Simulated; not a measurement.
A relaxed cell of TaAl₂N₃ is given with its symmetry left out. The cell was found from a structure generator's guess, not taken from experiment.

Method: DFT PBE, scalar-relativistic, plane waves, PAW. Cutoff 420 eV, Γ-centred mesh, Gaussian smearing, no spin polarisation.

```xyz
6
Lattice="2.8979 0.0000 0.0000 -1.4490 2.5097 0.0000 0.0000 0.0000 7.6161" Properties=species:S:1:pos:R:3 pbc="T T T"
Ta    0.0000    0.0000    0.0000
Al    0.0000    1.6731    4.9851
Al    1.4490    0.8366    2.6310
N     1.4490    0.8366    6.1188
N     0.0000    0.0000    3.8081
N     0.0000    1.6731    1.4974
```

Formation energies are uncorrected and refer to the elements' standard structures at the same level (N₂ as a molecule).

Problem. What space group does it have?

Solution. P-3m1 (No. 164), with Ta and Al ordered on rock salt sites. Conventional cell: a = 2.898 Å, c = 7.616 Å. Ta is surrounded by 6 N at 2.25 Å, 6 Ta at 2.90 Å and 6 Al at 3.12 Å; around Al lie 6 N at 2.02–2.05 Å, 9 Al at 2.89–2.90 Å and 3 Ta at 3.12 Å; N on a site of symmetry 3m is surrounded by 3 Al at 2.02 Å and 3 Ta at 2.25 Å; N on a site of symmetry -3m has 6 Al at 2.05 Å.

Problem. What is its formation energy per atom?

Solution. −1.06 eV/atom. It lies below the elements, which doesn't yet make it stable against other compounds or structures.

Problem. Is it a metal?

Solution. Yes, bands cross the Fermi level on the 12×12×6 mesh.

The last run used a 12×12×6 mesh (in the run's order of axes) for its 6-atom cell and Gaussian smearing of 0.10 eV. Spin–orbit coupling, which can matter for Ta, is left out. Symmetry constrained the relaxation, so the result can be a saddle point.

Wall times with 6 atoms in the input, where recorded: PBE single point (3 runs), 1.6 to 5.8 s each; PBE cell relaxation (2 runs), 17 to 37 s each. They ran on one thread of Arm Neoverse V2. Launch command: `dft run input.yaml --threads 1 --pin off --max-ram 2560MiB --backend cpu --events-out ev --progress --plain --runs-dir out`. This isn't a like-for-like benchmark. The hosts were shared with other jobs. The program was a development build.
